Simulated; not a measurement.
A 15-atom cell of LaY₅O₉ built on the B-type structure (relaxed group Cm), relaxed with r2SCAN. Space group Cm (No. 8), monoclinic; conventional cell a = 13.996 Å, b = 3.540 Å, c = 8.711 Å, β = 99.1°, 14.20 Å³ an atom. Y is surrounded by 7 O at 2.24–2.77 Å; Y is surrounded by 7 O at 2.23–2.50 Å; Y is surrounded by 6 O at 2.20–2.45 Å; Y is surrounded by 7 O at 2.21–2.83 Å; Y is surrounded by 7 O at 2.23–2.72 Å; La is surrounded by 6 O at 2.30–2.58 Å; O is surrounded by 4 Y at 2.40–2.51 Å and 1 La at 2.45 Å; O is surrounded by 3 Y at 2.21–2.23 Å and 1 La at 2.32 Å (further sites aren't listed).

```cif
data_structure
_symmetry_space_group_name_H-M 'Cm'
_symmetry_Int_Tables_number 8
_cell_length_a 13.9963
_cell_length_b 3.5396
_cell_length_c 8.7114
_cell_angle_alpha 90.000
_cell_angle_beta 99.148
_cell_angle_gamma 90.000
_cell_volume 426.08
loop_
_atom_site_label
_atom_site_type_symbol
_atom_site_symmetry_multiplicity
_atom_site_Wyckoff_symbol
_atom_site_fract_x
_atom_site_fract_y
_atom_site_fract_z
_atom_site_occupancy
Y1 Y 2 a 0.13725 0.50000 0.49233 1
Y2 Y 2 a 0.36691 0.00000 0.51600 1
Y3 Y 2 a 0.02965 0.00000 0.81606 1
Y4 Y 2 a 0.18878 0.50000 0.13635 1
Y5 Y 2 a 0.30415 0.00000 0.85742 1
La1 La 2 a 0.45887 0.50000 0.19290 1
O1 O 2 a 0.13320 0.00000 0.28672 1
O2 O 2 a 0.31636 0.50000 0.01508 1
O3 O 2 a 0.30603 0.50000 0.36444 1
O4 O 2 a 0.48085 0.00000 0.36440 1
O5 O 2 a 0.03387 0.50000 0.66595 1
O6 O 2 a 0.49289 0.00000 0.99241 1
O7 O 2 a 0.16990 0.00000 0.97088 1
O8 O 2 a 0.20997 0.00000 0.61883 1
O9 O 2 a 0.37132 0.50000 0.71022 1
```

3 runs of the program on this cell differ in the functional (and in the settings that go with it). Levels are in eV from each run's valence top; v1 is the last filled band, c1 the first empty one.

Run A, mean stress -1.1 GPa (compression positive):
```tsv
point	v5	v3	v1	c1	c2	c3
Γ	-0.35	-0.17	-0.02	6.55	6.66	7.01
C	-0.61	-0.34	-0.01	6.97	7.35	7.65
Y₂	-0.63	-0.51	-0.12	6.17	6.98	7.36
M₂	-0.66	-0.39	-0.13	6.58	6.69	7.39
D	-0.68	-0.35	-0.01	7.01	7.32	7.61
A	-0.62	-0.38	-0.04	6.67	7.01	7.08
```

Run B, mean stress -1.1 GPa (compression positive):
```tsv
point	v5	v3	v1	c1	c2	c3
Γ	-0.35	-0.17	-0.02	5.79	5.93	6.25
C	-0.61	-0.34	-0.01	6.22	6.59	6.88
Y₂	-0.63	-0.51	-0.12	5.41	6.22	6.59
M₂	-0.65	-0.39	-0.13	5.83	5.93	6.62
D	-0.67	-0.35	-0.01	6.25	6.56	6.85
A	-0.62	-0.38	-0.04	5.92	6.25	6.32
```

Run C, mean stress 0.0 GPa (compression positive):
```tsv
point	v5	v3	v1	c1	c2	c3
Γ	-0.36	-0.21	-0.04	4.70	4.87	5.13
C	-0.61	-0.32	-0.01	5.11	5.43	5.70
Y₂	-0.62	-0.52	-0.12	4.37	5.13	5.45
M₂	-0.64	-0.40	-0.14	4.76	4.84	5.44
D	-0.66	-0.34	-0.01	5.16	5.41	5.65
A	-0.62	-0.39	-0.07	4.80	5.12	5.20
```

**Question.** Match the runs to r2SCAN, HSE06, PBE0.

**Answer.** A is PBE0, B is HSE06, C is r2SCAN. In order of the gap: r2SCAN 4.37, HSE06 5.41, PBE0 6.17 eV. The stress vanishes for r2SCAN, which relaxed the cell.

Simulation only: spin-unpolarised, and no claim that this is the phase found in nature.

Spin-orbit coupling is left out.

The stress of a hybrid is loosely converged in these runs.

The meshes of the hybrids are coarse, so their gaps aren't converged to the digits shown.

Wall times with 15 atoms in the input: r2SCAN single point, 19 s; PBE band structure, 51 s; r2SCAN relaxation, 67 s; PBE relaxation, 72 s; HSE06 single point, 1.9 min; PBE0 single point, 2.1 min. They ran on one NVIDIA H100 GPU, with 2 threads of AMD EPYC 7R13 (Zen 3). Each time covers all that its run computed. The hosts were shared, and the program was a development build.
